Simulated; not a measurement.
Calculated core-electron binding energies for Na2PH11O8

Cell: an entry of the Crystallography Open Database (COD), its atoms then relaxed with PBE in this cell; a hole's nearest image is 6.4 Å away.

Space group Pmn2_1 (No. 31); a = 7.1900, b = 6.4470, c = 9.2300 Å.

| site | Wyckoff | site symmetry | x | y | z |
| --- | --- | --- | --- | --- | --- |
| Na1 | 2a | m.. | 0.0000 | 0.4937 | 0.3508 |
| Na3 | 2a | m.. | 0.0000 | 0.5392 | 0.7701 |
| H5 | 4b | 1 | 0.3894 | 0.1792 | 0.0421 |
| H9 | 4b | 1 | 0.2062 | 0.7826 | 0.1427 |
| H13 | 4b | 1 | 0.2139 | 0.1501 | 0.2469 |
| H17 | 4b | 1 | 0.2520 | 0.1307 | 0.4142 |
| H21 | 4b | 1 | 0.1636 | 0.5505 | 0.1053 |
| H25 | 2a | m.. | 0.0000 | 0.0990 | 0.8518 |
| P27 | 2a | m.. | 0.0000 | 0.1464 | 0.0020 |
| O29 | 4b | 1 | 0.1786 | 0.0441 | 0.0641 |
| O33 | 4b | 1 | 0.2282 | 0.6397 | 0.1767 |
| O37 | 4b | 1 | 0.2356 | 0.2325 | 0.3356 |
| O41 | 2a | m.. | 0.5000 | 0.2708 | 0.0388 |
| O43 | 2a | m.. | 0.0000 | 0.3839 | 0.0137 |

One atom of each set is listed.

All values are calculated (DFT, PBE, plane waves and PAW, scalar-relativistic, 420 eV cutoff, Γ-centred 3×3×2 k-points, fixed occupations), not measured.

Each value is a total-energy difference between the cell with one core hole and the ground state (ΔSCF), counted from the top of the valence band. The cell with the hole is spin-polarised, as the shell with the hole is left with one unpaired spin. The periodic images are corrected with the calculated ε∞ = 2.17, 2.21, 2.15.

Ground-state potentials at the Na nuclei, against atom 3:

```tsv
atom	first shell	ΔV (V)
3	6 O at 2.43–2.48 Å	0.00
1	5 O at 2.31–2.48 Å	0.18
```

Problem. The potential gives the initial-state shift. What are the full Na 1s shifts against atom 3, with the screening of the hole?

Solution. atom 1: 0.23 eV (final-state part 0.05 eV).

The program doubts some values: the potential far from the hole hasn't levelled off. Shifts between sites are good to a few tenths of an eV; absolute PBE values can be off by an eV or more. Multiplets, satellites and widths aren't calculated.

The run took 5.7 min of wall time (5.7 min of CPU time) and 1.3 GiB at its peak, on 1 thread of Intel Xeon Platinum 8488C (Sapphire Rapids) (x86_64; 16 cores open to the job, memory cap 3.0 GiB, no GPU), a shared host with a load of 0.7 a core.
